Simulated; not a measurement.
TePd: equation of state with PBE

Crystal: TePd.

```
CELL_PARAMETERS angstrom
4.03477 0.00000 0.00000
-2.01739 3.49422 0.00000
0.00000 0.00000 3.93774
ATOMIC_POSITIONS crystal
Pd 0.00000 0.00000 0.00000
Te 0.66667 0.33333 0.50000
```

Measurements of this composition are mostly on another form, of space group No. 194.

```
Program             : unnamed code
Task                : equation of state
Functional          : PBE
Potentials or basis : built-in PAW
Cutoff              : 420 eV
Density cutoff      : 1680 eV
k mesh              : 8 × 8 × 7
Occupations         : fermi-dirac, width 0.05 eV
Spin                : no spin polarisation
```

- Equilibrium volume: outside the volumes run

Energy against volume, from the lowest point:
```
volume (Å³/atom)  energy (meV/atom)
          26.092               0.00
          26.648              33.74
          27.203              69.68
          27.758             107.46
          28.313             146.73
          28.868             187.22
          29.423             228.67
```

All runs of the series together: 29 s on 2 threads of Intel(R) Xeon(R) Processor @ 2.50GHz (Skylake/Cascade Lake), with other jobs on the host.

The run has no spin-orbit coupling, so splittings on Te are missing.
